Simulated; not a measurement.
# TiGe2: the cost of one run

Method: DFT PBE, scalar-relativistic, plane waves, PAW.

### Step 1. Starting point

It takes space group Cmmm (No. 65, orthorhombic). Conventional cell: a = 4.172 Å, b = 5.129 Å, c = 4.885 Å, α = 90.00°, β = 90.00°, γ = 90.00°. Ti (site symmetry mmm) has 4 Ge at 2.34 Å in its first shell of neighbours. Around Ge (site symmetry mm2) lie 1 Ge at 2.14 Å and 2 Ti at 2.34 Å.

Coordinates:

```cif
data_structure
_symmetry_space_group_name_H-M 'Cmmm'
_symmetry_Int_Tables_number 65
_cell_length_a 4.1721
_cell_length_b 5.1293
_cell_length_c 4.8850
_cell_angle_alpha 90.000
_cell_angle_beta 90.000
_cell_angle_gamma 90.000
_cell_volume 104.54
loop_
_atom_site_label
_atom_site_type_symbol
_atom_site_symmetry_multiplicity
_atom_site_Wyckoff_symbol
_atom_site_fract_x
_atom_site_fract_y
_atom_site_fract_z
_atom_site_occupancy
Ti1 Ti 2 c 0.50000 0.00000 0.50000 1
Ge1 Ge 4 k 0.00000 0.00000 0.28140 1
```

A structure generator made this guess: random cell by space group and Wyckoff sites (Cmmm, No. 65). Its size is a rough estimate.

### Step 2. The guess as it stands, on a coarse mesh

input.yaml

```yaml
crystal:
  lattice:
    - [2.08604789, -2.564633, 0.0]
    - [2.08604789, 2.564633, 0.0]
    - [0.0, 0.0, 4.88499375]
  atoms:
    - { symbol: Ti, position: [0.5, 0.5, 0.5] }
    - { symbol: Ge, position: [0.0, 0.0, 0.28140424] }
    - { symbol: Ge, position: [0.0, 0.0, 0.71859576] }
basis:
  ecutwfc: 420
kpoints:
  mp_grid: { grid: [6, 6, 4] }
hamiltonian:
  xc: pbe
scf:
  occupations: { method: gaussian, width: 0.1 }
  lower_state_search: "off"
output:
  forces: true
  stress: true
  eigenvalues: true
```

Launch:

```bash
> dft run input.yaml --threads 1 --pin off --max-ram 2560MiB --backend cpu --events-out ev --progress --plain --runs-dir out
```

What time and memory should one allow on 1 thread of Arm Neoverse V2, shared host?

About 2.5 s, with a peak of 0.34 GiB.
